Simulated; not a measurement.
## Cl started on an O site in orthorhombic Pca2_1 HfO2, 96 atoms, charge 0

The calculation used an electronic-structure code, DFT, PBEsol, PAW, plane waves.

Command:

```sh
dft run in.yaml --threads 8 --pin off --max-ram 118750MiB --runs-dir r --events-out ev --progress --plain --backend cuda --devices 0,
```

The input less its lattice and atoms (starting moments on atoms near the defect: 1 μB in all):

```yaml
crystal:
  symmetry: { detect: false }
kpoints:
  mp_grid: { grid: [1, 1, 1], shift: [0.25, 0.25, 0.25] }
hamiltonian:
  xc: pbesol
magnetization:
  spin_polarized: true
scf:
  occupations: { method: fermi_dirac, width: 0.01 }
relax:
  f_tol: 0.03
  max_steps: 80
  escape_saddle: false
  adjacent_minimum: "off"
output:
  forces: true
  eigenvalues: true
  populations: true
```

Start:

```
Hf O Cl
1.0
    10.45658    0.00000    0.00000
     0.00000   10.03455    0.00000
     0.00000    0.00000   10.08314
Hf O Cl
32 63 1
Direct
  0.01661 0.13462 0.12698
  0.01509 0.13559 0.62135
  0.01696 0.63223 0.12107
  0.01712 0.63343 0.62345
  0.51579 0.13144 0.12378
  0.51828 0.13835 0.62263
  0.52007 0.63325 0.12491
  0.51250 0.63590 0.62702
  0.48469 0.36435 0.37539
  0.48369 0.36333 0.87400
  0.48205 0.86654 0.37263
  0.48299 0.86719 0.86722
  0.98372 0.36772 0.37529
  0.98371 0.36561 0.87505
  0.98314 0.86475 0.37275
  0.98147 0.86493 0.87479
  0.26582 0.36471 0.12571
  0.26794 0.36390 0.62027
  0.27006 0.86679 0.12585
  0.26808 0.86144 0.62309
  0.76722 0.36447 0.12060
  0.76453 0.36409 0.62174
  0.76485 0.86879 0.12506
  0.76636 0.86483 0.62292
  0.23398 0.13468 0.37422
  0.23463 0.13499 0.87639
  0.23225 0.63287 0.37654
  0.22933 0.63385 0.87264
  0.73415 0.13367 0.37156
  0.73316 0.13338 0.86766
  0.73416 0.63403 0.37254
  0.73497 0.63796 0.87516
  0.18418 0.03598 0.05627
  0.18473 0.03867 0.55278
  0.18448 0.53017 0.05543
  0.18776 0.53761 0.55605
  0.68558 0.03327 0.05985
  0.68472 0.03672 0.55344
  0.68620 0.53373 0.05575
  0.68576 0.53660 0.55873
  0.32029 0.46262 0.30828
  0.31649 0.46355 0.80694
  0.31505 0.96139 0.30398
  0.31898 0.96330 0.80118
  0.81470 0.46491 0.30483
  0.81920 0.46440 0.80435
  0.81823 0.96181 0.30771
  0.81629 0.96868 0.80740
  0.43343 0.46523 0.05334
  0.43430 0.46266 0.55390
  0.43403 0.96383 0.05461
  0.43522 0.96371 0.55047
  0.93624 0.46602 0.05323
  0.93564 0.46350 0.55193
  0.93279 0.96263 0.05494
  0.93689 0.96486 0.55764
  0.06525 0.03844 0.30337
  0.06414 0.03950 0.80966
  0.06802 0.53402 0.30280
  0.06533 0.53561 0.80634
  0.56643 0.03619 0.30604
  0.56608 0.03240 0.80486
  0.56470 0.53530 0.30182
  0.56582 0.53143 0.80460
  0.38610 0.23123 0.25217
  0.38442 0.22945 0.75033
  0.37997 0.72592 0.25028
  0.38312 0.72601 0.75000
  0.88264 0.22860 0.25188
  0.88343 0.22911 0.74325
  0.87993 0.72841 0.24654
  0.88403 0.72744 0.74999
  0.13283 0.26951 0.24984
  0.13566 0.27141 0.75005
  0.12916 0.76855 0.24756
  0.13340 0.77106 0.75157
  0.63456 0.27106 0.24737
  0.63185 0.26854 0.74954
  0.63576 0.76982 0.24525
  0.63280 0.76969 0.75145
  0.11309 0.27187 0.50054
  0.11822 0.27017 0.99958
  0.11412 0.76977 0.49859
  0.11576 0.77049 0.00044
  0.61890 0.26984 0.99810
  0.61797 0.76970 0.49725
  0.61872 0.77058 0.00311
  0.36944 0.23045 0.49937
  0.36911 0.22854 0.99991
  0.36772 0.73330 0.50206
  0.36656 0.72909 0.00040
  0.86988 0.23078 0.49817
  0.86657 0.22905 0.00055
  0.86567 0.73327 0.49790
  0.86416 0.72900 0.99946
  0.61381 0.26682 0.49946
```

Steps:

```json
{"step": "start", "energy less the first (eV)": "0.000", "largest force component (eV/Å)": "8.036"}
{"step": "1", "energy less the first (eV)": "-4.437", "largest force component (eV/Å)": "1.985"}
{"step": "2", "energy less the first (eV)": "-5.188", "largest force component (eV/Å)": "0.981"}
{"step": "3", "energy less the first (eV)": "-5.368", "largest force component (eV/Å)": "0.691"}
{"step": "4", "energy less the first (eV)": "-5.552", "largest force component (eV/Å)": "0.362"}
{"step": "5", "energy less the first (eV)": "-5.636", "largest force component (eV/Å)": "0.433"}
{"step": "6", "energy less the first (eV)": "-5.735", "largest force component (eV/Å)": "0.287"}
{"step": "7", "energy less the first (eV)": "-5.779", "largest force component (eV/Å)": "0.394"}
{"step": "8", "energy less the first (eV)": "-5.804", "largest force component (eV/Å)": "0.140"}
{"step": "9", "energy less the first (eV)": "-5.812", "largest force component (eV/Å)": "0.056"}
{"step": "10", "energy less the first (eV)": "-5.815", "largest force component (eV/Å)": "0.041"}
{"step": "11", "energy less the first (eV)": "-5.816", "largest force component (eV/Å)": "0.020"}
```

End:

```xyz
96
Lattice="10.4566 0.0000 0.0000 0.0000 10.0346 0.0000 0.0000 0.0000 10.0831" Properties=species:S:1:pos:R:3 pbc="T T T"
Hf    0.1934    1.3260    1.2535
Hf    0.1457    1.3327    6.2908
Hf    0.1864    6.3526    1.2487
Hf    0.1840    6.3906    6.2770
Hf    5.4347    1.3014    1.2195
Hf    5.3078    0.8509    6.7449
Hf    5.4079    6.3471    1.2393
Hf    5.3992    6.3573    6.2692
Hf    4.8373    3.7647    3.5728
Hf    5.1214    3.6370    8.7901
Hf    5.0316    8.6961    3.7070
Hf    5.0844    8.5975    8.8138
Hf   10.2626    3.6702    3.7771
Hf   10.3649    3.7068    8.8670
Hf   10.2855    8.6788    3.7610
Hf   10.3150    8.6890    8.8081
Hf    2.7738    3.6307    1.1420
Hf    2.7683    3.7156    6.2610
Hf    2.7932    8.6903    1.2155
Hf    2.7961    8.6918    6.2318
Hf    8.0013    3.6682    1.3067
Hf    8.1303    3.7551    6.4465
Hf    8.0320    8.6613    1.2593
Hf    8.0151    8.6682    6.2976
Hf    2.4237    1.3247    3.7589
Hf    2.4675    1.3585    8.7457
Hf    2.4244    6.3878    3.7523
Hf    2.4574    6.3446    8.7739
Hf    7.6831    1.2582    3.7584
Hf    7.7926    1.3453    8.9289
Hf    7.6580    6.3570    3.7828
Hf    7.6947    6.3681    8.8431
O     1.9322    0.3366    0.4715
O     1.8764    0.3535    5.5626
O     1.8912    5.3316    0.4750
O     1.8989    5.3999    5.5544
O     7.2698    0.4081    0.7165
O     7.0854    0.3045    5.6745
O     7.1680    5.3750    0.5695
O     7.1785    5.3848    5.6363
O     3.2157    4.7307    2.8967
O     3.3633    4.6556    8.1048
O     3.2755    9.6745    2.9949
O     3.5109    9.8299    7.9079
O     8.5076    4.6518    3.1130
O     8.6088    4.6807    8.2065
O     8.5257    9.6196    3.1034
O     8.5729    9.6918    8.1007
O     4.5597    4.6245    0.5534
O     4.4554    4.7916    5.4508
O     4.5434    9.6266    0.5629
O     4.3979    9.7798    5.3583
O     9.7810    4.6463    0.6095
O     9.7846    4.6754    5.6229
O     9.7838    9.6697    0.5371
O     9.7310    9.6863    5.5592
O     0.6649    0.3374    3.0372
O     0.7522    0.3271    8.0783
O     0.6608    5.3866    3.0909
O     0.7237    5.3760    8.0658
O     5.9297    0.3469    3.0504
O     6.0002    0.3694    8.5690
O     5.9059    5.4016    3.0594
O     5.9691    5.3398    8.0864
O     3.9644    2.2803    2.3962
O     4.0531    2.3483    7.4602
O     3.9943    7.3129    2.4816
O     3.9744    7.2927    7.5227
O     9.2216    2.2647    2.5611
O     9.3372    2.3458    7.6332
O     9.2310    7.3085    2.5152
O     9.2582    7.3232    7.5676
O     1.3828    2.7161    2.4971
O     1.4309    2.7178    7.5484
O     1.3864    7.7217    2.5003
O     1.4161    7.7531    7.5435
O     6.5989    2.7111    2.5838
O     6.7318    2.6261    7.6925
O     6.6235    7.7198    2.5105
O     6.6607    7.6940    7.5917
O     1.1083    2.6899    5.0437
O     1.2624    2.6714   10.0577
O     1.2229    7.7507    5.0232
O     1.2486    7.7092   10.0602
O     6.4942    2.7362    0.0700
O     6.4236    7.7303    5.0336
O     6.4998    7.7204    0.0112
O     3.6117    2.5396    4.8497
O     3.8807    2.2749    9.9882
O     3.8239    7.3672    4.9977
O     3.8570    7.2874   10.0470
O     8.9699    2.3237    5.0981
O     9.1318    2.3382    0.0648
O     9.0706    7.3127    5.0353
O     9.1060    7.3132   10.0801
Cl    6.2099    2.7272    5.2397
```

The calculation finished and met its thresholds.

Time: 37 s of wall time on one NVIDIA GB300 with 8 processor threads, on a host shared with other runs; peak host memory 2.5 GiB.

(1) How much energy did the relaxation gain, and which atom moved most?

The moment started at 1 μB and ended at 1.0 μB; no other spin state is shown. The one k point has no symmetry partners, which can distort the end along one axis.

Results:

(1) 5.82 eV in 11 steps, from a start with small random displacements; atom 6 (Hf) moved 0.72 Å, the median atom 0.06 Å (drift of the whole cell removed).
